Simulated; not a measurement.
An ordered 4-atom cell of B₂AsN on the zincblende lattice (P-4m2), relaxed with r2SCAN, was run in a plane-wave code under altered settings. All numbers are computed, without spin polarisation but where a row says otherwise.

```yaml
crystal:
  lattice:
    - [2.98865, 0.00000, 0.00000]
    - [0.00000, 2.98865, 0.00000]
    - [0.00000, 0.00000, 4.27447]
  atoms:
    - { symbol: N, position: [0.00000, 0.00000, 0.00000] }
    - { symbol: B, position: [0.00000, 0.50000, 0.80135] }
    - { symbol: As, position: [0.50000, 0.50000, 0.50000] }
    - { symbol: B, position: [0.50000, 0.00000, 0.19865] }
```

The base run's other keys:
```yaml
kpoints:
  mp_grid: { grid: [4, 4, 4] }
hamiltonian:
  xc: hse06
scf:
  occupations: { method: fermi_dirac, width: 0.02 }
  n_extra_bands: 5
```

It takes 23 iterations with 715 plane waves at 420 eV and 18 k points, and leaves a mean stress of -1.75 GPa. The gap over this mesh is 0.813 eV. It ran on 4 threads of Arm Neoverse V1 (shared host).

Outcomes, with energy and stress as changes against the base:
```tsv
setting	outcome	ΔF (meV/atom)	Δ mean stress (GPa)	gap on the mesh (eV)	iterations	wall time
PBE hybrid, exx coeff 0.35, omega 0.2078 1/Å	converged	–	-1.9	1.158	29	9.8 s
PBE hybrid, exx coeff 0.4, omega 0.1 1/Å	converged	–	-3.2	1.857	28	9.8 s
hamiltonian.dispersion: d3bj	converged	-287	-4.7	0.813	23	8.8 s
```
A dash marks a value that wasn't obtained or can't be compared. Stress is positive in compression. The base took 8.7 s.

- PBE hybrid, exx coeff 0.35, omega 0.2078 1/Å. That is 35 % exact exchange, screened with ω = 0.2078 1/Å, against HSE06's 25 % screened at 0.208 1/Å. The mean stress moves by -1.9 GPa and the gap on the mesh by +0.345 eV (to 1.158). Totals of different functionals aren't comparable.
- PBE hybrid, exx coeff 0.4, omega 0.1 1/Å. That is 40 % exact exchange, screened with ω = 0.1 1/Å, against HSE06's 25 % screened at 0.208 1/Å. The mean stress moves by -3.2 GPa and the gap on the mesh by +1.044 eV (to 1.857). Totals of different functionals aren't comparable. The program warns that on this mesh the truncation of the exchange isn't bounded, so part of the change can be an error of the mesh.
- hamiltonian.dispersion: d3bj. The free energy moves by -287 meV an atom, the mean stress by -4.7 GPa and the gap on the mesh by 0.000 eV (to 0.813). A pairwise correction adds to energy, forces and stress and leaves the bands alone.

The runs are scalar-relativistic, without spin-orbit coupling.

The stress of a hybrid is loosely converged in these runs.

The meshes of the hybrids are coarse, so their gaps aren't converged to the digits shown.
